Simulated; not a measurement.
**Two states of ScCuF2**

```
CELL_PARAMETERS angstrom
3.25187 -0.01917 -0.07074
-1.64253 2.97206 0.09596
-0.24941 0.24666 12.27866
ATOMIC_POSITIONS crystal
Cu 0.32261 0.66210 0.24925
Cu 0.61941 0.30179 0.75245
Sc 0.95281 0.97847 0.99079
Sc 0.96927 0.97843 0.50961
F 0.33168 0.66337 0.09991
F 0.67545 0.35324 0.59269
F 0.37381 0.66941 0.41449
F 0.66471 0.34759 0.90937
```

Method: r2SCAN, with U_eff = 2.5 eV on Cu d (all-electron-ortho-atomic projectors); PAW, plane waves to 500 eV, 6×6×2 (shifted by 0.5, 0, 0 steps) mesh, fermi-dirac occupations (width 0.1 eV), atoms fixed.

State A: Sc3 up, Sc4 up (collinear spin). State B: no moments (no spin polarisation).

**Question.** Which state is lower, and how do they differ?

**Answer.** State A is lower by 34.4 meV an atom at zero smearing; in free energy at this smearing B lies +27.5 meV an atom from A.

```tsv
state	free energy (meV/atom)	largest moment in a small sphere (μB)	net moment (μB/cell)	gap on mesh (eV)	pressure (GPa)	largest force (eV/Å)
A	0.0	0.52	2.01	metal	4.7	3.24
B	27.5	0.00	0.00	metal	3.8	3.30
```

Origin: a cell with some sites substituted, so it need not be a known compound. Caveats: the k mesh is coarse if the cell is a metal; atoms or cell far from equilibrium.

Of two timed runs behind this (inputs of 8 atoms), the shorter needed 2.5 min of wall time and the longer 4.3 min, on one thread (processor not recorded). The program was a development build.
